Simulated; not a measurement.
# SrTe: a single-point run

Wanted: a converged single-point run for SrTe, and a check of what comes out. The structure is shown as the input types it. The cell is built on a prototype (NiAs type) and needn't be the phase found in nature.

Computed with an electronic-structure code (density functional or hybrid calculation with the settings of its input, plane waves (as first typed), unless a step's input says otherwise).

3 further runs of the same task are left out: 1 for a known fault of the program, 2 that didn't finish.

### Step 1. Starting point

Symmetry: P6_3/mmc, No. 194, hexagonal system. The conventional cell has a = 4.661 Å, b = 4.661 Å, c = 8.107 Å, α = 90.00°, β = 90.00°, γ = 120.00°. Sr (site symmetry -3m) is surrounded by 6 Te at 3.37 Å. Around Te (site symmetry -6m2) lie 6 Sr at 3.37 Å.

As a file:

```
Sr Te
1.0
     4.66141    0.00000    0.00000
    -2.33070    4.03690    0.00000
     0.00000    0.00000    8.10679
Sr Te
2 2
Cartesian
  0.0000 0.0000 0.0000
  0.0000 0.0000 4.0534
  0.0000 2.6913 2.0267
  2.3307 1.3456 6.0801
```

### Step 2. The calculation

Input file input.yaml:

```yaml
crystal:
  lattice:
    - [4.6614069339, 0.0, 0.0]
    - [-2.3307034669, 4.0368968221, 0.0]
    - [0.0, 0.0, 8.1067910457]
  atoms:
    - { symbol: Sr, position: [0.0, 0.0, 0.0] }
    - { symbol: Sr, position: [0.0, 0.0, 0.5] }
    - { symbol: Te, position: [0.3333333333, 0.6666666667, 0.25] }
    - { symbol: Te, position: [0.6666666667, 0.3333333333, 0.75] }
kpoints:
  mp_grid: { grid: [6, 6, 2] }
hamiltonian:
  xc: hse06
scf:
  occupations: { method: fixed }
  n_extra_bands: 5
  convergence: { dr2_threshold: 1.0 }
  max_iter: 72
output:
  forces: true
  stress: true
  eigenvalues: true
```

Run with:

```console
$ dft run input.yaml --threads 4 --pin off --max-ram 3686MiB --backend cpu --events-out ev --progress --plain --runs-dir out
```

Q: Will this input give a usable result? If not, why, and what should change?

The run converged and reported no error, with warnings (force scf threshold loose, stress exchange threshold loose, stress scf threshold loose). Its log warns: «scf.convergence.dr2_threshold = 1e0 eV is looser than this run's default, which is 1e-7 eV or tighter. The error in the forces grows as the threshold's square root ...»

The threshold asked is loose, but the program put off the close and ended at dr2 = 1.6e-9, so little accuracy was lost here.

Run again and compare: delete scf.convergence.dr2_threshold (the default then holds).

Run times: of two timed runs behind this (inputs of 4 atoms), the shorter needed 30 s of wall time and the longer 33 s, on 4 threads (processor not recorded). Of these: HSE06 single point, 30 s. The program was a development build.
